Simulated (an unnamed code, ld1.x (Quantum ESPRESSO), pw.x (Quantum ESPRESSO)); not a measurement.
## Equation-of-state test of one TM potential (Hf (Z = 72))

ld1.x (Quantum ESPRESSO) 7.5 input, shortened:

```
&input
   title='Hf', zed=72., rel=1, dft='PBE', iswitch=3,
   config='[Xe] 4f14 5d2.5 6s1.5 6p0'
 /
 &inputp
   pseudotype=2, tm=.true., lloc=-1, rcloc=3.85,
   nlcc=.true., new_core_ps=.true., rcore=2.05
 /
3
6S  1  0   1.50   0.00  2.65  2.65  0.0
6P  2  1   0.00   0.00  4.20  4.20  0.0
5D  3  2   2.50   0.00  2.45  2.45  0.0
 &test
   configts(1)='5d2.5 6s1.5 6p0'
 /
```

Atomic tests: cutoffs needed: 21 Ry and 30 Ry (the cutoffs (Ry, on a coarse ladder) from which the occupation-weighted sum of valence levels, in a spherical-Bessel basis at the reference potential, stays within 10 and 1 mRy of its value at 400 Ry); ghost test: no extra level below or beside the all-electron valence levels (s, p, d, f tested) (spherical-Bessel basis up to 400 Ry, 20 bohr box); configuration tests: 1 of 7 tests not solved or not reliable.

Crystal test: bcc Hf in pw.x 7.5, no spin, 13³ k-points, Fermi–Dirac smearing 0.01 Ry, cutoffs 50/200 Ry. The reference is all-electron LAPW (unnamed code) with the same functional, mesh and smearing; V0 and B0 come from Birch–Murnaghan fits to the pressures at five volumes. Errors are pseudo minus all-electron; Δ is the rms difference of the E(V) curves that follow from these fits, minima aligned, over ±6 % about the mean V0. Mesh and smearing are coarse, so the numbers serve the comparison and aren't converged zero-temperature values; the lattice is a test structure that the element need not adopt.

All-electron: a0 = 3.553 Å (V0 = 22.42 Å³/atom), B0 = 98.4 GPa.

Problem. How far does the potential miss the all-electron equation of state?

Solution. mean pressure error (GPa): +1.85; a0 (Å): 3.573; a0 error (%): +0.56; B0 error (%): +5.6; Δ (meV/atom): 8.5. The largest radius (4.20 bohr) exceeds half the bond length (2.90 bohr), so the spheres overlap, which is one possible source of error among others. This is a poor potential for the solid. Atomic configuration tests: 1 of 7 tests not solved or not reliable.

```csv
V (Å³/atom),P all-electron (GPa),P pseudo (GPa)
21.255,5.72,8.21
21.815,2.83,4.95
22.374,0.21,2.03
22.933,-2.14,-0.60
23.493,-4.26,-2.95
```

Problem. At the middle volume, how do free energy and pressure move when the wave cutoff is lowered (ecutrho kept at four times it)?

Solution.

```json
{"cutoff (Ry)": "22", "shift of F (meV/atom)": "+67.5", "shift of P (GPa)": "-2.83"}
{"cutoff (Ry)": "30", "shift of F (meV/atom)": "+1.6", "shift of P (GPa)": "-0.08"}
{"cutoff (Ry)": "40", "shift of F (meV/atom)": "+0.7", "shift of P (GPa)": "-0.01"}
```

Input at the middle volume:

```
&control
  calculation='scf', prefix='x', pseudo_dir='./', outdir='./tmp', tstress=.true., disk_io='none'
/
&system
  ibrav=0, nat=1, ntyp=1, ecutwfc=50, ecutrho=200, nbnd=9,
  occupations='smearing', smearing='fd', degauss=0.01
/
&electrons
  conv_thr=1e-09, mixing_beta=0.4, electron_maxstep=70
/
ATOMIC_SPECIES
Hf 1.0 Hf.UPF
CELL_PARAMETERS angstrom
  -1.77512067 1.77512067 1.77512067
  1.77512067 -1.77512067 1.77512067
  1.77512067 1.77512067 -1.77512067
ATOMIC_POSITIONS crystal
Hf 0.0000 0.0000 0.0000
K_POINTS automatic
13 13 13 0 0 0
```

```bash
pw.x < Hf.scf.in > Hf.scf.out
```

Lines of the output:

```
Message from routine setup:
     using ibrav=0 with symmetry is DISCOURAGED, use correct ibrav instead
     lattice parameter (alat)  =       5.8102  a.u.
     unit-cell volume          =     150.9872 (a.u.)^3
     number of electrons       =         4.00
     number of Kohn-Sham states=            9
     kinetic-energy cutoff     =      50.0000  Ry
     charge density cutoff     =     200.0000  Ry
     scf convergence threshold =      1.0E-09
     Exchange-correlation= PBE
     number of k points=    84  Fermi-Dirac smearing, width (Ry)=  0.0100
     iteration #  1     ecut=    50.00 Ry     beta= 0.40
     total energy              =     -19.60999844 Ry
     estimated scf accuracy    <       0.03666665 Ry
     iteration #  2     ecut=    50.00 Ry     beta= 0.40
     total energy              =     -19.60700419 Ry
     estimated scf accuracy    <       0.00751999 Ry
     iteration #  3     ecut=    50.00 Ry     beta= 0.40
     total energy              =     -19.60807668 Ry
     estimated scf accuracy    <       0.00001875 Ry
     iteration #  4     ecut=    50.00 Ry     beta= 0.40
     total energy              =     -19.60807671 Ry
     estimated scf accuracy    <       0.00001365 Ry
     iteration #  5     ecut=    50.00 Ry     beta= 0.40
     total energy              =     -19.60807866 Ry
     estimated scf accuracy    <       0.00000003 Ry
     iteration #  6     ecut=    50.00 Ry     beta= 0.40
     the Fermi energy is     8.6203 ev
!    total energy              =     -19.60807868 Ry
     estimated scf accuracy    <          2.7E-10 Ry
     smearing contrib. (-TS)   =      -0.00861342 Ry
     The total energy is F=E-TS. E is the sum of the following terms:
     one-electron contribution =       5.47682159 Ry
     hartree contribution      =       0.00755735 Ry
     xc contribution           =     -16.40477486 Ry
     ewald contribution        =      -8.67906934 Ry
     convergence has been achieved in   6 iterations
          total   stress  (Ry/bohr**3)                   (kbar)     P=       20.26
     Message from routine punch:
     Nothing written, as per user request (disk_io='none')
```

The run at the middle volume (84 k-points, 6 iterations) took about 6 s on one core of a shared host (Neoverse-V2, 96 threads, 742 GiB, load 44).
